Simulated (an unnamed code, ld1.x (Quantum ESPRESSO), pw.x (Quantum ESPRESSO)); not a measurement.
# Equation-of-state test of one TM potential (Rb (Z = 37))

rubidium, norm-conserving Troullier–Martins (Kleinman–Bylander form), made with ld1.x (Quantum ESPRESSO) 7.5 (PBE, scalar-relativistic). Core [Kr], reference 5s1 5p0. Waves: 5s (bound): rc 3.75 bohr; 5p (bound, empty): rc 4.20 bohr; 4d channel at 0.05 Ry: rc 3.95 bohr; 4f channel at 0.05 Ry: rc 4.20 bohr. Local part: the f channel. Core correction: none.

Atomic tests: cutoffs needed: 6 Ry and 6 Ry (the cutoffs (Ry, on a coarse ladder) from which the occupation-weighted sum of valence levels, in a spherical-Bessel basis at the reference potential, stays within 10 and 1 mRy of its value at 400 Ry); ghost test: no extra level below or beside the all-electron valence levels (s, p, d, f tested) (spherical-Bessel basis up to 400 Ry, 20 bohr box); configuration tests: 1 of 2 tests not solved or not reliable.

Crystal test: bcc Rb in pw.x 7.5, no spin, 8³ k-points, Fermi–Dirac smearing 0.01 Ry, cutoffs 35/140 Ry. The reference is all-electron LAPW (unnamed code) with the same functional, mesh and smearing; V0 and B0 come from Birch–Murnaghan fits to the pressures at five volumes. Errors are pseudo minus all-electron; Δ is the rms difference of the E(V) curves that follow from these fits, minima aligned, over ±6 % about the mean V0. Mesh and smearing are coarse, so the numbers serve the comparison and aren't converged zero-temperature values; the lattice is a test structure that the element need not adopt.

All-electron: a0 = 5.681 Å (V0 = 91.67 Å³/atom), B0 = 2.7 GPa.

Task: How far does the potential miss the all-electron equation of state?

Result: mean pressure error (GPa): +0.10; a0 (Å): 5.757; a0 error (%): +1.34; B0 error (%): -15.3; Δ (meV/atom): 2.0. This is a poor potential for the solid. Atomic configuration tests: 1 of 2 tests not solved or not reliable. The logarithmic derivative shows an extra or strongly shifted pseudo pole above the reference energy (s near 0.19 Ry, p near 1.60 Ry).

```
V (Å³/atom)  P all-electron (GPa)  P pseudo (GPa)
     87.211                  0.15            0.24
     89.506                  0.07            0.16
     91.801                 -0.00            0.09
     94.096                 -0.07            0.03
     96.391                 -0.12           -0.02
```

Task: At the middle volume, how do free energy and pressure move when the wave cutoff is lowered (ecutrho kept at four times it)?

Result:

```csv
cutoff (Ry),shift of F (meV/atom),shift of P (GPa)
16,+0.0,-0.00
21,+0.0,+0.00
28,+0.0,+0.00
```

Input at the middle volume:

```
&control
  calculation='scf', prefix='x', pseudo_dir='./', outdir='./tmp', tstress=.true., disk_io='none'
/
&system
  ibrav=0, nat=1, ntyp=1, ecutwfc=35, ecutrho=140, nbnd=7,
  occupations='smearing', smearing='fd', degauss=0.01
/
&electrons
  conv_thr=1e-09, mixing_beta=0.4, electron_maxstep=70
/
ATOMIC_SPECIES
Rb 1.0 Rb.UPF
CELL_PARAMETERS angstrom
  -2.84181503 2.84181503 2.84181503
  2.84181503 -2.84181503 2.84181503
  2.84181503 2.84181503 -2.84181503
ATOMIC_POSITIONS crystal
Rb 0.0000 0.0000 0.0000
K_POINTS automatic
8 8 8 0 0 0
```

```bash
pw.x < Rb.scf.in > Rb.scf.out
```

Lines of the output:

```
Message from routine setup:
     using ibrav=0 with symmetry is DISCOURAGED, use correct ibrav instead
     lattice parameter (alat)  =       9.3015  a.u.
     unit-cell volume          =     619.5039 (a.u.)^3
     number of electrons       =         1.00
     number of Kohn-Sham states=            7
     kinetic-energy cutoff     =      35.0000  Ry
     charge density cutoff     =     140.0000  Ry
     scf convergence threshold =      1.0E-09
     Exchange-correlation= PBE
     number of k points=    29  Fermi-Dirac smearing, width (Ry)=  0.0100
     iteration #  1     ecut=    35.00 Ry     beta= 0.40
     total energy              =      -0.35400603 Ry
     estimated scf accuracy    <       0.00031375 Ry
     iteration #  2     ecut=    35.00 Ry     beta= 0.40
     total energy              =      -0.35414884 Ry
     estimated scf accuracy    <       0.00013105 Ry
     iteration #  3     ecut=    35.00 Ry     beta= 0.40
     total energy              =      -0.35417555 Ry
     estimated scf accuracy    <       0.00000002 Ry
     iteration #  4     ecut=    35.00 Ry     beta= 0.40
     total energy              =      -0.35417599 Ry
     estimated scf accuracy    <       0.00000001 Ry
     iteration #  5     ecut=    35.00 Ry     beta= 0.40
     total energy              =      -0.35417616 Ry
     estimated scf accuracy    <          7.4E-09 Ry
     iteration #  6     ecut=    35.00 Ry     beta= 0.40
     total energy              =      -0.35417619 Ry
     estimated scf accuracy    <          1.3E-09 Ry
     iteration #  7     ecut=    35.00 Ry     beta= 0.40
     the Fermi energy is    -0.3744 ev
!    total energy              =      -0.35417619 Ry
     estimated scf accuracy    <          3.8E-11 Ry
     smearing contrib. (-TS)   =      -0.00421568 Ry
     The total energy is F=E-TS. E is the sum of the following terms:
     one-electron contribution =       0.21889132 Ry
     hartree contribution      =       0.00146617 Ry
     xc contribution           =      -0.23148530 Ry
     ewald contribution        =      -0.33883270 Ry
     convergence has been achieved in   7 iterations
          total   stress  (Ry/bohr**3)                   (kbar)     P=        0.94
     Message from routine punch:
     Nothing written, as per user request (disk_io='none')
```

The run at the middle volume (29 k-points, 7 iterations) took about 3 s on one core of a shared host (AMD EPYC 9R45 96-Core Processor, 96 threads, 376 GiB, load 21).
